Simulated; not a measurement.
An input:

```yaml
crystal:
  lattice:
    - [2.4403821083, 0.0, 0.0]
    - [-1.2201910541, 2.1134329007, 0.0]
    - [0.0, 0.0, 11.8135973327]
  atoms:
    - { symbol: C, position: [0.0, 0.0, 0.25] }
    - { symbol: C, position: [1.0, 1.0, 0.75] }
    - { symbol: C, position: [0.3333333333, 0.6666666667, 0.25] }
    - { symbol: C, position: [0.6666666667, 0.3333333333, 0.75] }
hamiltonian:
  xc: blyp
  pseudopotentials:
    kind: paw
    paw:
      C: "pseudopotentials/C.paw"
basis:
  ecutwfc: 420
  fft_grid_basis: typed
kpoints:
  mp_grid: { grid: [14, 14, 3], shift: [0, 0, 0] }
magnetization:
  spin_polarized: false
scf:
  occupations: { method: fermi_dirac, width: 0.05 }
output:
  stress: true
```

Output

```
Engine: dft, aarch64-unknown-linux-gnu
Pseudopotentials: kind: paw
Pseudopotential: C, paw, valence charge 4, recommended cutoff 420 eV (normal) 
Functional definition: BLYP
  parameter beta = 0.0042
  parameter a = 0.04918
  parameter b = 0.132
  parameter c = 0.2533
  parameter d = 0.349
  exchange = b88_x(beta = beta)
  correlation = lyp_c(a = a, b = b, c = c, d = d)
Crystal: 4 atoms, lattice volume = 60.930 Å³
Basis set: ecut = 420 eV, 1161 PW (Γ), exchange–correlation on 36×36×160 points (8 copies of the dense FFT grid, shifted against one another)
Bands: 12, of which v1, the nominal top of the filled ones, is band 8 counted from 1 (7 counted from 0)
Symmetry: 24 space group operations
Space group: P63/mmc (ITA 194), of the structure as read, at distance tolerance 3.9e-5 Å
k-points: 48 of 588
Non-local potential: C, projectors of the file, l = 0: 2, l = 1: 2, l = 2: 1
PAW form: soft (Blöchl's): semilocal exchange-correlation on the pseudo side does not see the compensation charge
PAW frozen core: C, regenerated for the run's functional, and the local potential with it (the file was generated under x = pbe(κ = 0.804, μ = 0.2195149727645171), c = pbe(β = 0.06672455060314922))
PAW one-centre angular grid: C, 110 points (default); XC on 64 Gauss nodes
Initial density: superposition of atomic densities (neutral atoms: chi_scale 0, normalization atom), corrected by the library's trained network
Initial wavefunctions: pseudopotential atomic-orbital guess
Functional: x = b88, c = lyp
SCF iter   1: F=—  HF=-1007.186500 eV  |F-HF|=—  |Δ(HF+E_count)|=         —  Δρ=9.95e-3  dr2=3.92e-2  ethr=1.77e-3  ⟨swp⟩=5.6  Hψ=3545  notcnv=0
SCF iter   2: F=—  HF=-1007.170909 eV  |F-HF|=—  |Δ(HF+E_count)|=   1.56e-2  Δρ=3.53e-3  dr2=3.48e-3  ethr=2.45e-4  ⟨swp⟩=2.6  Hψ=1468  notcnv=0
SCF iter   3: F=—  HF=-1007.169844 eV  |F-HF|=—  |Δ(HF+E_count)|=   1.07e-3  Δρ=6.09e-4  dr2=8.32e-5  ethr=2.17e-5  ⟨swp⟩=2.6  Hψ=1081  notcnv=0
SCF iter   4: F=—  HF=-1007.169902 eV  |F-HF|=—  |Δ(HF+E_count)|=   5.84e-5  Δρ=4.96e-5  dr2=3.84e-7  ethr=5.20e-7  ⟨swp⟩=2.0  Hψ=895  notcnv=0
SCF iter   5: F=—  HF=-1007.169903 eV  |F-HF|=—  |Δ(HF+E_count)|=   7.60e-7  Δρ=1.80e-5  dr2=1.62e-7  ethr=2.40e-9  ⟨swp⟩=2.0  Hψ=960  notcnv=0
SCF iter   6: F=-1007.169903 eV  HF=-1007.169903 eV  |F-HF|=5.44e-10  |Δ(HF+E_count)|=   4.05e-8  Δρ=4.16e-6  dr2=6.36e-9  ethr=6.25e-10  ⟨swp⟩=4.1  Hψ=1890  notcnv=0
SCF 1 converged in 6 iterations: F = -1007.169903 eV  dr2 = 6.36e-9
SCF converged after 6 iterations
Free energy (F): -1007.169903 eV
Harris-Foulkes:  -1007.169903 eV  (|F-HF|=5.44e-10)
Internal energy: -1007.169902 eV  (E = F + TS)
E sigma→0 (E₀):  -1007.169903 eV
Entropy (-TS):   -0.000001 eV (-0.000 meV/atom)
Fermi energy:    2.657007 eV
--- Per-component energies (eV) ---
  E_band       = -105.582207
  E_kinetic    = 369.055287
  E_local      = -1501.812430  (includes V_loc(G=0)·N_el)
  E_nonlocal   = 113.439042
  E_hartree    = 588.429977
  E_xc         = -189.272484
  E_vxc        = -233.787395  (∫ρ·V_xc dr)
  E_paw        = -405.510281  (= ΣΔE_a)
  E_vpaw       = -29.337347  (= ΣTr[D̂ρ^β])
  E_aug_tail   = 0.000035  (compensation charges beyond the density's cutoff)
  E_ewald      = 18.494333
  E_core_change = 0.006618  (= ΣΔE_core)
  E_smearing   = -0.000001  (= −TS)
  E_closure    = 0.000000  (closes the sum)
  Σ components = -1007.169903   (vs F -1007.169903, Δ=0.00e0)
--- Stress (GPa, compression-positive) ---
        9.830452      -0.000000       0.000000
       -0.000000       9.830452       0.000000
        0.000000       0.000000       0.051948
  P = ⅓ Tr σ = 6.5710 GPa (65.710 kbar)
```

Timing: a run of the BLYP equation of state behind this (4 atoms in its input) took 1.1 s on 4 threads (processor not recorded). The program was a development build.
